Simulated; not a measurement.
ScB3N4 as one 8-atom ordering on the wurtzite lattice (it has left that coordination), 8 atoms and 40 valence electrons in a cell of about 63 Å³, was run 6 times, each time on 4 threads of Arm Neoverse V1 (shared host).

```json
{"run": "relaxation, PBE", "k mesh": "8×8×6", "irreducible k": "114", "cutoff (eV)": "420", "plane waves": "1271", "bands": "28", "SCF iterations": "183", "wall time": "2.5 min", "peak host memory (GiB)": "0.51"}
{"run": "relaxation, r2SCAN", "k mesh": "8×8×6", "irreducible k": "114", "cutoff (eV)": "500", "plane waves": "1587", "bands": "28", "SCF iterations": "55", "wall time": "?", "peak host memory (GiB)": "?"}
{"run": "bands, PBE", "k mesh": "10×10×6", "irreducible k": "172", "cutoff (eV)": "420", "plane waves": "1255", "bands": "26", "SCF iterations": "7", "wall time": "12 s", "peak host memory (GiB)": "0.52"}
{"run": "single point, r2SCAN", "k mesh": "10×10×6", "irreducible k": "172", "cutoff (eV)": "500", "plane waves": "1587", "bands": "26", "SCF iterations": "8", "wall time": "?", "peak host memory (GiB)": "?"}
{"run": "single point, HSE06", "k mesh": "6×6×4", "irreducible k": "47", "cutoff (eV)": "420", "plane waves": "1255", "bands": "26", "SCF iterations": "17", "wall time": "?", "peak host memory (GiB)": "?"}
{"run": "single point, PBE0", "k mesh": "6×6×4", "irreducible k": "47", "cutoff (eV)": "420", "plane waves": "1255", "bands": "26", "SCF iterations": "17", "wall time": "120 s", "peak host memory (GiB)": "2.5"}
```

Question: Estimate the missing times and memories.

Answer:
```tsv
run	wall time	peak host memory (GiB)
single point, HSE06	2.1 min	2.5
single point, r2SCAN	21 s	0.75
relaxation, r2SCAN	90 s	0.73
```
